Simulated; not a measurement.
# How well the gap of TePb (Fm-3m) can be computed, part 2 of 3

The study climbs from cheap functionals to G0W0 on TePb (Fm-3m) and then asks what each convergence step is worth.

Density functionals, hybrids, G0W0, plane waves, PAW. Known limits of the many-body steps: not at the basis limit; model gap, bands may invert with spin-orbit coupling; mesh may overstate the screening; no spin-orbit coupling; coarse k mesh.

So far. Step 5 (HSE06): The gap stands +0.39 eV against PBE. Step 6 (PBE0): The gap stands +0.97 eV against PBE.

In doubt: masses and optical values from hybrid runs of this build are listed as unsure (step 12), which bears on the screening that GW takes from such a start.

**7. DDH-PBE0**

Here the share of exact exchange is set once to one over ε∞ of the semilocal ground state, the screening that GW applies at long range.

This step: DFT, dielectric-dependent PBE0 (fraction 1/eps_inf of PBE), plane waves, PAW.

File input.yaml:

```yaml
crystal:
  lattice:
    - [0.0, 3.231, 3.231]
    - [3.231, 0.0, 3.231]
    - [3.231, 3.231, 0.0]
  atoms:
    - { symbol: Te, position: [0.5, 0.5, 0.5] }
    - { symbol: Pb, position: [0.0, 0.0, 0.0] }
  host: atoms
kpoints:
  mp_grid: { grid: [4, 4, 4] }
  band_path:
    path:
      - [0.0, 0.0, 0.0]
      - [0.5, 0.0, 0.5]
      - [0.625, 0.25, 0.625]
      - [0.375, 0.375, 0.75]
      - [0.5, 0.5, 0.5]
      - [0.5, 0.25, 0.75]
    npoints: 1
hamiltonian:
  xc:
    exchange: pbe
    correlation: pbe
    exx: { coeff: inverse_dielectric }
scf:
  occupations: { method: fixed }
  n_extra_bands: 4
output:
  eigenvalues: true
```

Started as:

```
$ dft run input.yaml --threads 3 --pin off --max-ram 92160MiB --backend cuda --events-out ev --progress --plain --runs-dir out --devices 1 --max-vram 13GiB  # rebuilt from the run's record
```

Numbers of over 12 decimals in the logs are rounded to 6 here.

What it wrote:

```text
[...]
the fraction of exact exchange is that of a crystal of Te1Pb1
GPUs: using 1 of 1 available (devices: 1).
[...]
a weight of exact exchange comes from the crystal, and the text's number only plans the run
Solving k-mesh 4×4×4 for the fraction of exact exchange
[...]
E sigma→0 (E₀):  -18887.739912 eV
Fermi energy:    8.627865 eV
[...]
--- Band table (eV; the first three rows and the last of 8) ---
  k-point 0: bands = [... 11 lower, 2.9746, 7.2327, 7.2327, 7.2327, 12.8846, 12.8846, 12.8846, 14.6088]
  k-point 1: bands = [... 11 lower, 1.5160, 7.4028, 7.4028, 7.9622, 10.8899, 11.2224, 11.2224, 14.7550]
  k-point 2: bands = [... 11 lower, -0.0923, 7.7000, 7.7000, 8.6279, 9.4865, 10.0242, 10.0242, 17.1948]
  k-point 7: bands = [... 11 lower, 0.5315, 4.7481, 4.7481, 8.2512, 10.4351, 14.0283, 14.0283, 15.6754]
[key lines of the parts left out:]
Free energy (F): -18887.739912 eV
```

Elapsed: 30 s, on 1 × NVIDIA H100 80GB HBM3 (shared by 6 runs) with 3 threads of AMD EPYC 7R13 (Zen 3), shared host; peak memory 1.7 GiB.

Numbers from this step:

| Quantity | Value |
| --- | --- |
| gap | 0.8586 eV |
| valence top at | L |
| conduction bottom at | L |
| least direct gap | 0.8586 eV |
| exact-exchange fraction | 0.03495 |

The gap stands +0.13 eV against PBE; the share of exchange is 0.035, one over an ε∞ of 28.6.

**8. Dielectric tensor**

The response to a uniform field gives ε∞, a yardstick for the screening that GW builds on its mesh.

This step: dielectric response by perturbation theory, PBE, plane waves, PAW.

File input.yaml:

```yaml
crystal:
  lattice:
    - [0.0, 3.231, 3.231]
    - [3.231, 0.0, 3.231]
    - [3.231, 3.231, 0.0]
  atoms:
    - { symbol: Te, position: [0.5, 0.5, 0.5] }
    - { symbol: Pb, position: [0.0, 0.0, 0.0] }
kpoints:
  mp_grid: { grid: [6, 6, 6] }
hamiltonian:
  xc: pbe
scf:
  occupations: { method: fixed }
dielectric: {}
```

What it wrote:

```text
GPUs: using 1 of 1 available (devices: 1).
[...]
GPU FFT provider: cuFFT
GPU libraries: cuBLAS 13.8.2, cuFFT 12.4.0, cuSOLVER 12.3.4
Crystal: 2 atoms, lattice volume = 67.459 Å³
Basis set: ecut = 420 eV, 1363 PW (Γ), exchange–correlation on 64×64×64 points (8 copies of the dense FFT grid, shifted against one another)
Bands: 19, of which v1, the nominal top of the filled ones, is band 15 counted from 1 (14 counted from 0)
Symmetry: 48 space group operations
k-points: 30 of 216 (irreducible under 8 space group operations, time reversal used)
[...]
GPU buffer pool allocated for 32768 grid points (all kernels)
[...]
SCF iter   1: F=—  HF=-18887.166479 eV  |F-HF|=—  |Δ(HF+E_count)|=         —  Δρ=4.56e-4  dr2=1.08e-4  ethr=1.77e-3  ⟨swp⟩=4.5  Hψ=2419  notcnv=0  defer=50
[...]
SCF iter   8: F=-18887.165166 eV  HF=-18887.165166 eV  |F-HF|=0.00e0  |Δ(HF+E_count)|=  3.67e-10  Δρ=5.38e-8  dr2=1.61e-12  ethr=1.00e-12  ⟨swp⟩=5.5  Hψ=2559  notcnv=0
SCF 1 converged in 8 iterations: F = -18887.165166 eV  dr2 = 1.61e-12
[...]
the response reads at least the filled bands of the reference SCF and the lowest empty band at each k-point, and that SCF's band table does not vouch for those bands. The notice of the band table in this run's record says why
[...]
DFPT response loops at Γ: preconditioner auto → none (the input reference at scf.mixing.eps_inf says where Resta's filter doesn't serve); β = 0.50; Broyden in place of MSR1
── the response to a field inside a basis, on 10×10×10 k-points: an SCF that follows is theirs, and a resumed run solves both again ──
[...]
GPU FFT provider: cuFFT
GPU libraries: cuBLAS 13.8.2, cuFFT 12.4.0, cuSOLVER 12.3.4
Bands: 16, of which v1, the nominal top of the filled ones, is band 15 counted from 1 (14 counted from 0)
k-points: 110 of 1000 (irreducible under 12 space group operations)
[...]
GPU buffer pool allocated for 32768 grid points (all kernels)
GPU transforms: band sums: pruned to the plane-wave sphere, on 32×32×32
Eigensolver: Dense (110 Hₖ)
[...]
SCF 1 converged in 4 iterations: F = -18887.160310 eV  dr2 = 2.71e-9
[...]
SCF converged after 8 iterations
Free energy (F): -18887.165166 eV
[...]
Internal energy: -18887.165166 eV  (E = F + TS)
E sigma→0 (E₀):  -18887.165166 eV
Fermi energy:    8.705623 eV
[...]
--- Band table (eV; the first three rows and the last of 30) ---
  k-point 0: bands = [... 11 lower, 3.1124, 7.3512, 7.3512, 7.3512, 12.7789, 12.7789, 12.7789, 14.5196]
  k-point 1: bands = [... 11 lower, 2.3821, 7.4228, 7.4228, 7.7439, 11.6014, 11.8434, 11.8434, 14.3704]
  k-point 2: bands = [... 11 lower, 0.9849, 7.6362, 7.6362, 8.3239, 10.1636, 10.5541, 10.5541, 15.3162]
  k-point 29: bands = [... 11 lower, 0.8886, 4.5360, 5.3554, 7.4440, 11.5006, 13.0305, 14.6908, 14.7423]
--- Dielectric response (ions clamped): 3 representative field directions + reference, inside a basis on a mesh of 1000 k-points (Σ response iterations 15) ---
  ε∞ (high-frequency dielectric tensor):
       28.515369     0.000000    -0.000000
        0.000000    28.515369     0.000000
       -0.000000     0.000000    28.515369
  Born effective charges Z* (e; rows j = field, columns β = displacement):
    site 0:
        -5.82664   -0.00000   -0.00000
         0.00000   -5.82664   -0.00000
         0.00000    0.00000   -5.82664
    site 1:
         5.82664    0.00000    0.00000
        -0.00000    5.82664    0.00000
        -0.00000    0.00000    5.82664
  Z* charge neutrality: 8.994e-3 e pre-enforcement
  solved inside a basis spanned on kpoints, on 10×10×10 k-points, its susceptibility summed on 14×14×14: ε∞ is read to err by 1.5e-1, Z* by 5.8e-2 e (field_mesh: kpoints solves on kpoints); Z* is corrected for what the basis lacks
```

The job ended after 34 s (1 × NVIDIA H100 80GB HBM3 (shared by 6 runs) with 3 threads; peak memory 1.7 GiB).

This step gave:

```
stated error of ε∞ : 0.15
```

One over ε∞ averages 0.04, well under the quarter of exact exchange in PBE0, which by this rule of thumb may open the gap too far.

High-frequency dielectric tensor:

```
28.52  0.00  0.00
 0.00 28.52  0.00
 0.00  0.00 28.52
```

**9. G0W0, 4×4×4 mesh, 71 empty bands, screening to 60 eV**

Now the one-shot GW correction: screening in the RPA, then the self-energy of the levels asked for.

This step: G0W0 on PBE, plane waves, PAW.

input.yaml, the sections that differ from step 8:

```yaml
kpoints:
  mp_grid: { grid: [4, 4, 4] }
gw:
  n_empty_bands: 71
  ecut_chi: 60
  qp_bands: [v2, c2]
  qp_kpoints: band_edges
  screening: { model: contour_deformation }
# crystal, hamiltonian, scf: as in step 8
# dielectric: removed
```

What it wrote:

```text
GPUs: using 1 of 1 available (devices: 1).
[...]
GPU FFT provider: cuFFT
GPU libraries: cuBLAS 13.8.2, cuFFT 12.4.0, cuSOLVER 12.3.4
Crystal: 2 atoms, lattice volume = 67.459 Å³
Basis set: ecut = 420 eV, 1363 PW (Γ)
Bands: 19, of which v1, the nominal top of the filled ones, is band 15 counted from 1 (14 counted from 0)
Symmetry: 48 space group operations
[...]
k-points: 8 of 64
[...]
5    16     10.3778    -9.5562    -3.1230   -12.9047  0.7615    10.6047    10.6033  root
     5    17     10.4826    -9.2081    -3.1029   -12.5130  0.7590    10.6859    10.6846  root
     7    14      4.9120   -14.5507     3.0213   -11.3363  0.6731     4.7169     4.7189  root
     7    15      8.3396   -15.7510     1.3591   -14.3615  0.7505     8.3092     8.3092  root
     7    16     10.3712    -8.7103    -3.3005   -12.2213  0.7628    10.5827    10.5816  root
     7    17     13.9228    -7.2188    -4.3699   -11.7456  0.7357    14.0804    14.0796  root
[key lines of the parts left out:]
SCF converged after 6 iterations
Free energy (F): -18887.156852 eV
Fermi energy:    8.702420 eV
```

Run time: 4.9 s. Hardware: 1 × NVIDIA H100 80GB HBM3 (shared by 6 runs) with 3 threads; peak memory 1.1 GiB.

Numbers from this step:

```yaml
bands_summed: 86
rpa_eps_infinity_on_this_mesh_eigenvalues: 39.09, 39.09, 39.09
plane_waves_in_the_screening_matrix: 65
g0w0_gap_on_the_mesh: 0.8272 eV
k_of_the_valence_top: 0, 0, -0.5
k_of_the_conduction_bottom: 0, 0, -0.5
starting_gap_on_the_mesh: 0.7297 eV
least_direct_g0w0_gap_on_the_computed_points: 0.8272 eV
```

The gap on the mesh goes from 0.73 eV to 0.83 eV, a correction of +0.10 eV. Between the two edge states, bare exchange in place of the xc potential would open the gap by 4.15 eV, and correlation takes back 4.06 eV.

**10. G0W0, 4×4×4 mesh, 201 empty bands, screening to 120 eV**

Another rung: the empty bands reach about as high as the screening cutoff, so the two stay in balance.

Changes to input.yaml since step 9:

```diff
@@ -15,4 +15,4 @@
 gw:
-  n_empty_bands: 71
-  ecut_chi: 60
+  n_empty_bands: 201
+  ecut_chi: 120
   qp_bands: [v2, c2]
```

What it wrote:

```text
GPUs: using 1 of 1 available (devices: 1).
[...]
GPU FFT provider: cuFFT
GPU libraries: cuBLAS 13.8.2, cuFFT 12.4.0, cuSOLVER 12.3.4
Crystal: 2 atoms, lattice volume = 67.459 Å³
Basis set: ecut = 420 eV, 1363 PW (Γ)
Bands: 19, of which v1, the nominal top of the filled ones, is band 15 counted from 1 (14 counted from 0)
Symmetry: 48 space group operations
[...]
k-points: 8 of 64
[...]
5    16     10.3778    -9.5562    -3.4398   -12.9047  0.7597    10.2868    10.2865  root
     5    17     10.4826    -9.2081    -3.3980   -12.5130  0.7573    10.3897    10.3894  root
     7    14      4.9120   -14.5507     2.8128   -11.3363  0.6764     4.5007     4.5104  root
     7    15      8.3396   -15.7510     1.0010   -14.3615  0.7477     7.9475     7.9511  root
     7    16     10.3712    -8.7103    -3.5852   -12.2213  0.7613    10.2971    10.2969  root
     7    17     13.9228    -7.2188    -4.6524   -11.7456  0.7332    13.7975    13.7971  root
[key lines of the parts left out:]
SCF converged after 6 iterations
Free energy (F): -18887.156852 eV
Fermi energy:    8.702420 eV
```

Run time: 7 s. Hardware: 1 × NVIDIA H100 80GB HBM3 (shared by 6 runs) with 3 threads; peak memory 1.1 GiB.

Numbers from this step:

* bands summed: 216
* RPA ε∞ on this mesh (eigenvalues): 39.10, 39.10, 39.10
* plane waves in the screening matrix: 181
* G0W0 gap on the mesh: 0.9349 eV
* k of the valence top: 0, 0, -0.5
* k of the conduction bottom: 0, 0, -0.5
* starting gap on the mesh: 0.7297 eV
* least direct G0W0 gap on the computed points: 0.9349 eV

Against the run with 4×4×4 mesh, 71 empty bands, screening to 60 eV, the gap moves by +0.11 eV.

**11. G0W0, 4×4×4 mesh, 433 empty bands, screening to 200 eV**

Changes to input.yaml since step 10:

```diff
@@ -15,4 +15,4 @@
 gw:
-  n_empty_bands: 201
-  ecut_chi: 120
+  n_empty_bands: 433
+  ecut_chi: 200.0
   qp_bands: [v2, c2]
```

What it wrote:

```text
GPUs: using 1 of 1 available (devices: 1).
[...]
GPU FFT provider: cuFFT
GPU libraries: cuBLAS 13.8.2, cuFFT 12.4.0, cuSOLVER 12.3.4
Crystal: 2 atoms, lattice volume = 67.459 Å³
Basis set: ecut = 420 eV, 1363 PW (Γ)
Bands: 19, of which v1, the nominal top of the filled ones, is band 15 counted from 1 (14 counted from 0)
Symmetry: 48 space group operations
[...]
k-points: 8 of 64
[...]
GPU buffer pool allocated for 32768 grid points (all kernels)
[...]
SCF iter   1: F=—  HF=-18887.158629 eV  |F-HF|=—  |Δ(HF+E_count)|=         —  Δρ=5.73e-4  dr2=2.01e-4  ethr=1.77e-3  ⟨swp⟩=4.9  Hψ=637  notcnv=0  defer=13
[...]
SCF iter   6: F=-18887.156852 eV  HF=-18887.156852 eV  |F-HF|=1.14e-7  |Δ(HF+E_count)|=   1.30e-7  Δρ=1.11e-5  dr2=9.07e-8  ethr=3.33e-10  ⟨swp⟩=5.1  Hψ=730  notcnv=0
SCF 1 converged in 6 iterations: F = -18887.156852 eV  dr2 = 9.07e-8
[...]
G₀W₀ screening: q 1/8
[... further progress lines ...]
[...]
SCF converged after 6 iterations
Free energy (F): -18887.156852 eV
[...]
Internal energy: -18887.156852 eV  (E = F + TS)
E sigma→0 (E₀):  -18887.156852 eV
Fermi energy:    8.702420 eV
[...]
--- Band table (eV; the first three rows and the last of 8) ---
  k-point 0: bands = [... 11 lower, 3.1081, 7.3493, 7.3493, 7.3493, 12.7761, 12.7761, 12.7761, 14.5178]
  k-point 1: bands = [... 11 lower, 1.6917, 7.5128, 7.5128, 8.0447, 10.8218, 11.1516, 11.1516, 14.6605]
  k-point 2: bands = [... 11 lower, 0.1200, 7.8071, 7.8071, 8.7024, 9.4321, 9.9715, 9.9715, 17.0765]
  k-point 7: bands = [... 11 lower, 0.7258, 4.9120, 4.9120, 8.3396, 10.3712, 13.9228, 13.9228, 15.5501]
[...]
2    14      7.8071   -15.6667     1.3493   -13.7664  0.7367     7.2456     7.2561  root
     2    15      8.7024   -15.4124     0.3617   -14.5302  0.7572     8.1750     8.1819  root
     2    16      9.4321    -8.0441    -3.5027   -11.3153  0.7723     9.2015     9.2007  root
     2    17      9.9715    -8.4711    -3.4248   -11.6870  0.7651     9.7634     9.7626  root
     5    14      7.6159   -15.1905     1.3041   -13.3492  0.7349     7.0679     7.0787  root
     5    15      8.0764   -14.5116     0.5605   -13.4450  0.7508     7.5627     7.5702  root
     5    16     10.3778    -9.5562    -3.5614   -12.9047  0.7592    10.1660    10.1650  root
     5    17     10.4826    -9.2081    -3.4989   -12.5130  0.7569    10.2894    10.2886  root
     7    14      4.9120   -14.5507     2.7478   -11.3363  0.6728     4.4332     4.4454  root
     7    15      8.3396   -15.7510     0.8607   -14.3615  0.7472     7.8029     7.8108  root
     7    16     10.3712    -8.7103    -3.6852   -12.2213  0.7609    10.1976    10.1970  root
     7    17     13.9228    -7.2188    -4.7466   -11.7456  0.7321    13.7039    13.7029  root
```

The job ended after 7 s (1 × NVIDIA H100 80GB HBM3 (shared by 6 runs) with 3 threads; peak memory 1.4 GiB).

This step gave:

* bands summed: 448
* RPA ε∞ on this mesh (eigenvalues): 39.06, 39.06, 39.06
* plane waves in the screening matrix: 411
* q-points in the mesh: 64
* G0W0 gap on the mesh: 1.019 eV
* k of the valence top: 0, 0, -0.5
* k of the conduction bottom: 0, 0, -0.5
* starting gap on the mesh: 0.7297 eV
* Z at the valence top: 0.7572
* Z at the conduction bottom: 0.7723
* least direct G0W0 gap on the computed points: 1.019 eV

Against the run with 4×4×4 mesh, 201 empty bands, screening to 120 eV, the gap moves by +0.08 eV.

Limits: finite bands, cutoff and mesh; model gap, bands may invert with spin-orbit coupling; mesh may overstate the screening; no spin-orbit coupling; coarse k mesh. v1 is the top filled band, c1 the lowest empty one. The levels before and after the correction (eV, zero at the valence-band top of each column):

```csv
,conduction bottom,valence top
Kohn-Sham,0.73,0.00
G0W0,1.02,0.00
```

```
                   level  occupation  energy (eV)
Kohn-Sham  (0 0 -0.5) v2           2       -0.895
Kohn-Sham  (0 0 -0.5) v1           2        0.000
Kohn-Sham  (0 0 -0.5) c1           0        0.730
Kohn-Sham  (0 0 -0.5) c2           0        1.269
     G0W0  (0 0 -0.5) v2           2       -0.926
     G0W0  (0 0 -0.5) v1           2        0.000
     G0W0  (0 0 -0.5) c1           0        1.019
     G0W0  (0 0 -0.5) c2           0        1.581
```

The parts of the quasiparticle energy at the two band edges (eV; QP = start + Σx + Σc − Vxc):

```csv
run,edge,start,Σx,Σc,Vxc,Z,QP
86 bands,valence top,8.70,-15.41,0.90,-14.53,0.76,8.72
86 bands,conduction bottom,9.43,-8.04,-3.15,-11.32,0.77,9.55
216 bands,valence top,8.70,-15.41,0.54,-14.53,0.76,8.36
216 bands,conduction bottom,9.43,-8.04,-3.41,-11.32,0.77,9.29
448 bands,valence top,8.70,-15.41,0.36,-14.53,0.76,8.18
448 bands,conduction bottom,9.43,-8.04,-3.50,-11.32,0.77,9.20
```

**12. G0W0@HSE06, 4×4×4 mesh, 201 empty bands, screening to 120 eV**

The same correction from a different start measures what one shot leaves open. Bands and cutoff differ from the step before, so it is read against an earlier run that matches them.

This step: G0W0 on HSE06, plane waves, PAW.

Changes to input.yaml since step 11:

```diff
@@ -11,3 +11,3 @@
 hamiltonian:
-  xc: pbe
+  xc: hse06
 scf:
@@ -15,4 +15,4 @@
 gw:
-  n_empty_bands: 433
-  ecut_chi: 200.0
+  n_empty_bands: 201
+  ecut_chi: 120
   qp_bands: [v2, c2]
```

What it wrote:

```text
GPUs: using 1 of 1 available (devices: 1).
[...]
GPU FFT provider: cuFFT
GPU libraries: cuBLAS 13.8.2, cuFFT 12.4.0, cuSOLVER 12.3.4
Crystal: 2 atoms, lattice volume = 67.459 Å³
Basis set: ecut = 420 eV, 1363 PW (Γ)
Bands: 19, of which v1, the nominal top of the filled ones, is band 15 counted from 1 (14 counted from 0)
Symmetry: 48 space group operations
[...]
k-points: 8 of 64
[...]
5    16     10.5382    -9.2162    -3.4431   -12.5121  0.7814    10.3914    10.3910  root
     5    17     10.6134    -8.9422    -3.3655   -12.1728  0.7799    10.4788    10.4785  root
[...]
7    14      4.1605   -14.5443     2.5482   -12.0748  0.7020     4.2391     4.2392  root
     7    15      7.9742   -15.7716     0.9544   -14.6985  0.7698     7.8554     7.8556  root
     7    16     10.5501    -8.5144    -3.5436   -11.9086  0.7821    10.4011    10.4007  root
     7    17     14.2922    -6.7408    -4.4442   -10.8624  0.7509    13.9720    13.9696  root
[key lines of the parts left out:]
Free energy (F): -18895.288631 eV
Fermi energy:    8.445074 eV
```

It took 17 s on 1 × NVIDIA H100 80GB HBM3 (shared by 6 runs) with 3 threads; peak memory 1.3 GiB; 22 s of CPU time.

Numbers from this step:

```yaml
bands_summed: 216
rpa_eps_infinity_on_this_mesh_eigenvalues: 24.69, 24.69, 24.69
plane_waves_in_the_screening_matrix: 181
g0w0_gap_on_the_mesh: 1.092 eV
k_of_the_valence_top: 0, 0, -0.5
k_of_the_conduction_bottom: 0, 0, -0.5
starting_gap_on_the_mesh: 1.118 eV
least_direct_g0w0_gap_on_the_computed_points: 1.092 eV
```

Against the run with 4×4×4 mesh, 201 empty bands, screening to 120 eV on PBE, the gap moves by +0.16 eV, while the start moved by +0.39 eV.

[end of part 2 of 3]

[Paths, hosts, dates, memory and timing lines, banners, echoed tables and standing remarks are left out of the program output.]

[Logs are printed without paths, hosts, clocks, repeated set-up lines and the standing remarks that a program may print on its own settings, such as how far it seeks lower states.]

[Runs of the session that timed out or met a known fault of the program may be left out.]

[Cells called generated may have been cut or substituted from an entry of the Crystallography Open Database or the Materials Project.]

[Hosts, paths, dates, database ids (printed as entryN), source tags and the programs' standing remarks are cut or masked in the printed files.]
